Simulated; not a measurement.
# A sheet of Zr₂CF₂ under strain

A free-standing layer, 5 atoms in a cell of 3.208 × 3.208 Å at 120° (terminated MXene, hcp type), 5.39 Å between its outer nuclei, built from a prototype, its stability not tested in these runs. The program: PBE+D3(BJ), PAW, 420 eV, 12×12×1 mesh. It is strained by x per cent equally along both axes, atoms relaxed; y is the tensile stress along x per length. The small cell can't ripple, as a free sheet would under compression.

| x (%) | y (N/m) | vacuum level over E_F (eV) |
| --- | --- | --- |
| -4.0 | -12.13 | 4.83 |
| -2.0 | -5.47 | 4.54 |
| 0.0 | 0.00 | 4.29 |
| 2.0 | 5.05 | 4.06 |
| 4.0 | 9.08 | 3.96 |
| 7.0 | ? | ? |

Question: Fit y = c1 x + c2 x² to the other rows, give the stiffness, and predict the missing row.

Answer: Least squares on the rows shown. y = 2.647 x − 0.09279 x². The stiffness C11 + C12 is 100 c1 = 265 N/m, and the parabola would peak at x = 14 %, far outside the rows, so that is no strength. At x = 7.0 the fit asked for gives 13.98 N/m. The run gave 14.55 N/m, so the fit is 0.57 N/m too low, 2.1 % of the span of the series, against an rms of 0.12 N/m on the fitted rows. The row lies outside the fitted range. With a term in x³ added, a fit to the same known rows predicts 14.42 N/m, so most of the miss is curvature that the known rows already hold.

In the withheld run the vacuum level lies 4.04 eV over E_F.

Wall-clock times with 5 atoms in the input, where recorded: PBE+D3(BJ) cell relaxation, 55 s; PBE+D3(BJ) relaxation (5 runs), 59 to 66 s each. They ran on one thread (processor not recorded). The times give a sense of scale, and aren't a controlled comparison. The program was a development build.
